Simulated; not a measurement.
An input:

```yaml
crystal:
  lattice:
    - [-2.5407104621, 2.5407104621, 1.3872279123]
    - [2.5407104621, -2.5407104621, 1.3872279123]
    - [2.5407104621, 2.5407104621, -1.3872279123]
  atoms:
    - { symbol: Ag, position: [0.0, 0.0, 0.0] }
    - { symbol: Ag, position: [0.75, 0.25, 0.5] }
hamiltonian:
  xc: pbesol
  pseudopotentials:
    kind: paw
    paw:
      Ag: "pseudopotentials/Ag.paw"
basis:
  ecutwfc: 420
  fft_grid_basis: typed
kpoints:
  mp_grid: { grid: [13, 13, 9], shift: [0, 0, 0] }
magnetization:
  spin_polarized: false
scf:
  occupations: { method: fermi_dirac, width: 0.1 }
relax:
  max_steps: 60
  f_tol: 0.01
  cell: {}
```

Output

```
Warning: the record states the generating functional pbe (its physics header spells it `PBE`), which answers neither for hamiltonian.xc's functional nor for the pbesol family's — results may be inconsistent (PPs are generated against a specific XC)
Warning: crystal.symmetry: narrowed to the stabiliser of the k-point mesh — unitary ops 16 → 4; excluded 12 operations that carry a point of the 13×13×9 mesh (shift [0, 0, 0]) off the mesh (the run samples exactly the mesh kpoints.mp_grid names, as under crystal.symmetry.detect: false, and its converged state has the mesh's symmetry, not the crystal's; ε∞, the Born charges and the force constants of a linear response (`dielectric:` by the response, `phonons.method: dfpt`) are averaged over those of the crystal's operations that the state keeps within a tolerance, where `mesh_tensors`, `unaveraged_element` or `gamma_mean_max_change_ev_ang2` stands beside them; a row that `dielectric.field_direction` solves alone is averaged likewise, with nothing beside; a Γ-centred mesh of equal divisions is mapped onto itself by every operation and keeps the whole group, as does a half-shifted one under kpoints.further_shifts: images)
Engine: dft, x86_64-unknown-linux-gnu
Pseudopotentials: kind: paw
Pseudopotential: Ag, paw, valence charge 19, recommended cutoff 420 eV (normal) 
Functional definition: PBEsol
  exchange = pbesol_x
  correlation = pbesol_c
Crystal: 2 atoms, lattice volume = 35.819 Å³
Basis set: ecut = 420 eV, 725 PW (Γ), exchange–correlation on 54×54×54 points (8 copies of the dense FFT grid, shifted against one another)
Bands: 23, of which v1, the nominal top of the filled ones, is band 19 counted from 1 (18 counted from 0)
Symmetry: 4 space group operations
k-points: 413 of 1521
Non-local potential: Ag, projectors of the file, l = 0: 3, l = 1: 2, l = 2: 2, l = 3: 1
PAW form: soft (Blöchl's): semilocal exchange-correlation on the pseudo side does not see the compensation charge
PAW frozen core: Ag, regenerated for the run's functional, and the local potential with it (the file was generated under x = pbe(κ = 0.804, μ = 0.2195149727645171), c = pbe(β = 0.06672455060314922))
PAW one-centre angular grid: Ag, 590 points (default); XC on 64 Gauss nodes
Initial density: superposition of atomic densities (neutral atoms: chi_scale 0, normalization atom), corrected by the library's trained network
Initial wavefunctions: pseudopotential atomic-orbital guess
Functional: x = pbesol(κ = 0.804, μ = 0.12345679012345678), c = pbesol(β = 0.046)
SCF iter   1: F=—  HF=-15043.910197 eV  |F-HF|=—  |Δ(HF+E_count)|=         —  Δρ=1.09e-2  dr2=3.91e-2  ethr=1.77e-3  ⟨swp⟩=4.7  Hψ=35074  notcnv=0
SCF iter   2: F=—  HF=-15043.900204 eV  |F-HF|=—  |Δ(HF+E_count)|=   9.99e-3  Δρ=2.91e-3  dr2=2.90e-3  ethr=1.03e-4  ⟨swp⟩=2.1  Hψ=17926  notcnv=0
SCF iter   3: F=—  HF=-15043.899407 eV  |F-HF|=—  |Δ(HF+E_count)|=   7.97e-4  Δρ=1.15e-3  dr2=2.88e-4  ethr=7.64e-6  ⟨swp⟩=2.3  Hψ=12893  notcnv=0
SCF iter   4: F=—  HF=-15043.899362 eV  |F-HF|=—  |Δ(HF+E_count)|=   4.44e-5  Δρ=2.00e-4  dr2=9.00e-6  ethr=7.57e-7  ⟨swp⟩=2.8  Hψ=18664  notcnv=0
SCF iter   5: F=—  HF=-15043.899363 eV  |F-HF|=—  |Δ(HF+E_count)|=   1.31e-6  Δρ=5.31e-5  dr2=1.10e-6  ethr=2.37e-8  ⟨swp⟩=2.8  Hψ=18014  notcnv=0
SCF iter   6: F=-15043.899363 eV  HF=-15043.899363 eV  |F-HF|=4.28e-9  |Δ(HF+E_count)|=   1.21e-7  Δρ=8.80e-6  dr2=2.21e-8  ethr=2.63e-10  ⟨swp⟩=2.8  Hψ=35253  notcnv=0
SCF 1 converged in 6 iterations: F = -15043.899363 eV  dr2 = 2.21e-8
relax step   1: F+E_penalty+E_count = -15043.89936329 eV  Δ(F+E_penalty+E_count) = +0.000e0 eV  max|allowed force component| = 5.881e-5 eV/Å  Δτ_max = 0.0000 Å  P = +2.942 GPa  Ω = 35.819 Å³  (6 SCF iters, dr2 threshold 1.00e-7 eV, accepted)
Crystal: 2 atoms, lattice volume = 37.065 Å³
...
SCF 33 converged in 3 iterations: F = -15044.499281 eV  dr2 = 1.12e-7
relax step  33: F+E_penalty+E_count = -15044.49928070 eV  Δ(F+E_penalty+E_count) = -3.060e-5 eV  max|allowed force component| = 1.413e-4 eV/Å  Δτ_max = 0.0016 Å  P = +0.016 GPa  Ω = 33.335 Å³  energy of the carried Pulay correction = -4.009e-5 eV  (3 SCF iters, dr2 threshold 1.35e-7 eV, accepted)
iter 1 solved again at ethr=5.95e-10 eV; its pass at ethr=3.10e-3 eV (dr2=2.26e-7 eV) is discarded
SCF iter   1: F=—  HF=-15044.499304 eV  |F-HF|=—  |Δ(HF+E_count)|=         —  Δρ=5.87e-5  dr2=1.96e-7  ethr=5.95e-10  ⟨swp⟩=4.0  Hψ=67498  notcnv=0
SCF iter   2: F=—  HF=-15044.499303 eV  |F-HF|=—  |Δ(HF+E_count)|=   1.85e-7  Δρ=3.16e-5  dr2=6.57e-8  ethr=5.17e-10  ⟨swp⟩=1.0  Hψ=9499  notcnv=0
SCF iter   3: F=—  HF=-15044.499303 eV  |F-HF|=—  |Δ(HF+E_count)|=   1.12e-7  Δρ=2.72e-6  dr2=1.09e-9  ethr=1.73e-10  ⟨swp⟩=2.6  Hψ=16605  notcnv=0
SCF iter   4: F=—  HF=-15044.499303 eV  |F-HF|=—  |Δ(HF+E_count)|=  4.51e-10  Δρ=8.22e-7  dr2=1.38e-10  ethr=2.88e-12  ⟨swp⟩=2.8  Hψ=17065  notcnv=0
SCF iter   5: F=-15044.499303 eV  HF=-15044.499303 eV  |F-HF|=3.64e-12  |Δ(HF+E_count)|=  1.82e-12  Δρ=2.25e-7  dr2=1.36e-11  ethr=1.00e-12  ⟨swp⟩=5.0  Hψ=39421  notcnv=0
SCF 34 converged in 5 iterations: F = -15044.499303 eV  dr2 = 1.36e-11
relax step  34: F+E_penalty+E_count = -15044.49930344 eV  Δ(F+E_penalty+E_count) = -2.274e-5 eV  max|allowed force component| = 6.715e-5 eV/Å  Δτ_max = 0.0000 Å  P = +0.012 GPa  Ω = 33.335 Å³  stress off target by 1.89e-2 GPa  SCF on the basis re-selected at this cell (its energy is not comparable with the rows above)  (5 SCF iters)
basis re-selected at this cell: Δ(F+E_penalty+E_count) = -2.274e-5 eV, ΔP = -0.004 GPa vs the last step (what re-selecting the basis moved, of the pressure what is left beyond the Pulay correction that the steps carried, after the strain that the cell walked since its last selection, with what the two solves' SCF thresholds leave and, on support functions, any second-order correction that the steps lacked; it is no measure of the basis error at this ecutwfc). This SCF's stress stands 1.89e-2 GPa from its target on what of the cell is left free (relax.cell.stress_tol is 5.00e-2 GPa) and its largest allowed force component is 6.72e-5 eV/Å (relax.f_tol is 1.00e-2 eV/Å): within both
SCF converged after 5 iterations
Free energy (F): -15044.499303 eV
Harris-Foulkes:  -15044.499303 eV  (|F-HF|=3.64e-12)
Internal energy: -15044.485216 eV  (E = F + TS)
E sigma→0 (E₀):  -15044.492260 eV
Entropy (-TS):   -0.014087 eV (-7.044 meV/atom)
Fermi energy:    17.743468 eV
--- Per-component energies (eV) ---
  E_band       = -455.998328
  E_kinetic    = 1054.951259
  E_local      = -4317.489496  (includes V_loc(G=0)·N_el)
  E_nonlocal   = 164.838442
  E_hartree    = 1966.428645
  E_xc         = -367.700096
  E_vxc        = -469.187608  (∫ρ·V_xc dr)
  E_paw        = -7668.847993  (= ΣΔE_a)
  E_vpaw       = -821.968674  (= ΣTr[D̂ρ^β])
  E_aug_tail   = 0.000595  (compensation charges beyond the density's cutoff)
  E_ewald      = -5877.312051
  E_core_change = 0.645478  (= ΣΔE_core)
  E_smearing   = -0.014087  (= −TS)
  E_closure    = 0.000000  (closes the sum)
  Σ components = -15044.499303   (vs F -15044.499303, Δ=0.00e0)
--- Forces (eV/Å), atoms counted from 1 ---
  atom   1  Ag    -0.00006715     0.00006715    -0.00000000
  atom   2  Ag     0.00006715    -0.00006715     0.00000000
  max |Σ_I F_I| component: 0.00e0 eV/Å
--- Stress (GPa, compression-positive) ---
        0.010179      -0.001235       0.003402
       -0.001235       0.010179       0.003402
        0.003402       0.003402       0.016591
  P = ⅓ Tr σ = 0.0123 GPa (0.123 kbar)
--- Relaxed structure (31 steps of the walk, 29 accepted, 3 SCFs on fresh bases) ---
  F+E_penalty+E_count = -15044.49930344 eV   max|allowed force component| = 6.715e-5 eV/Å   (the final SCF, on the basis selected at the relaxed cell)
  cell:  # Å, volume = 33.3349 Å³
    - [-1.9158998084275296, 1.5763328369213119, 1.405868069763295]
    - [1.5763328369213119, -1.9158998084275296, 1.405868069763295]
    - [3.6397465031598246, 3.6397465031598246, -2.027785599997422]
  atoms:
    - { symbol: Ag, position: [-0.04142123479827604, 0.04142123479827604, 0.0] }
    - { symbol: Ag, position: [0.7914212347982763, 0.20857876520172391, 0.5000000000000002] }
```

The PBEsol relaxation behind this (2 atoms in its input) took 2.8 min on 2 threads (processor not recorded). The program was a development build.
